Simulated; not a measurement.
Structure search: one NiO2 candidate

Theory: DFT PBE, scalar-relativistic, plane waves, PAW. Cutoff 420 eV, Gaussian smearing, Γ-centred meshes. In-plane cell and atoms relax first on a coarse mesh and then on a finer one. In metals the finer mesh still leaves noise of several meV/atom or more. The steps can't lower the symmetry of their start. Collinear spin, starting moments Ni 2.0 μB.

The guess for NiO2 was made by a generator: species swapped into a sheet modelled on a layer of PdN2, with O on the N sites and Ni on the Pd sites. Its size is a rough estimate.

Only a and b repeat, and vacuum parts the sheet from its images along c.

```yaml
crystal:
  periodic: [true, true, false]
  lattice:
    - [2.73257, 0.00000, 0.00000]
    - [0.00000, 4.63328, 0.00000]
    - [0.00000, 0.00000, 14.00000]
  atoms:
    - { symbol: Ni, position: [0.00000, 0.00000, 0.50000] }
    - { symbol: O, position: [0.00000, 0.61328, 0.50000] }
    - { symbol: O, position: [0.00000, 0.38672, 0.50000] }
```

Formation energies are uncorrected and refer to the elements' standard structures at the same level (O₂ as a molecule).

**Question.** What does it relax into?

**Answer.** The symmetry stays pmmm (No. 37). The area per atom grows by 17.6 %, from 4.2 to 5.0 Å². The shortest distance goes from 1.05 Å (O–O) to 1.29 Å (O–O). The energy falls by about 0.82 eV/atom (the start's value is from the coarse mesh). The program sets the height of the box itself, so the height of the cell differs between start and end. In-plane cell: a = 3.187 Å, b = 4.674 Å, γ = 90.0°, thickness 0.00 Å between the outermost nuclei. Ni at height 0.00 Å has 2 O at 1.69 Å; O at height 0.00 Å has 1 O at 1.29 Å.

```cif
data_structure
_symmetry_space_group_name_H-M 'P 1'
_symmetry_Int_Tables_number 1
_cell_length_a 3.1865
_cell_length_b 4.6736
_cell_length_c 23.8000
_cell_angle_alpha 90.000
_cell_angle_beta 90.000
_cell_angle_gamma 90.000
_cell_volume 354.44
loop_
_atom_site_label
_atom_site_type_symbol
_atom_site_fract_x
_atom_site_fract_y
_atom_site_fract_z
_atom_site_occupancy
Ni1 Ni 0.00000 0.00000 0.29412 1
O1 O 0.00000 0.63831 0.29412 1
O2 O 0.00000 0.36169 0.29412 1
```

**Question.** How does it come out in energy, and is it a metal?

**Answer.**

| Item | Value |
| --- | --- |
| Energy over the elements | +0.37 eV/atom |
| Gap on the 14×10×1 mesh of the 3-atom cell | 0 eV (a metal) |
| Net moment per atom | 0.00 μB |
| Moment by site | all under 0.1 μB |

The separate elements lie lower, so it is unstable against them.

The last run used collinear spin and Gaussian smearing of 0.10 eV. Weakly bound directions are ill-defined at this level, which has no dispersion term. In such compounds of Ni a zero gap at this level may well be an artefact, since no Hubbard U is applied. A structure relaxed within its symmetry needn't be a true minimum. Site moments count only spheres around the atoms; the net moment includes the space between them.

Wall time of the runs with 3 atoms in the input, where recorded: PBE single point, 25 s; PBE cell relaxation (2 runs), 3.6 to 6.8 min each. They ran on one thread of Intel Xeon Platinum 8259CL (Skylake/Cascade Lake). Launch command: `dft run input.yaml --threads 1 --pin off --max-ram 2560MiB --backend cpu --events-out ev --progress --plain --runs-dir out`. Each time covers all that its run computed. The hosts were shared, and the program was a development build.
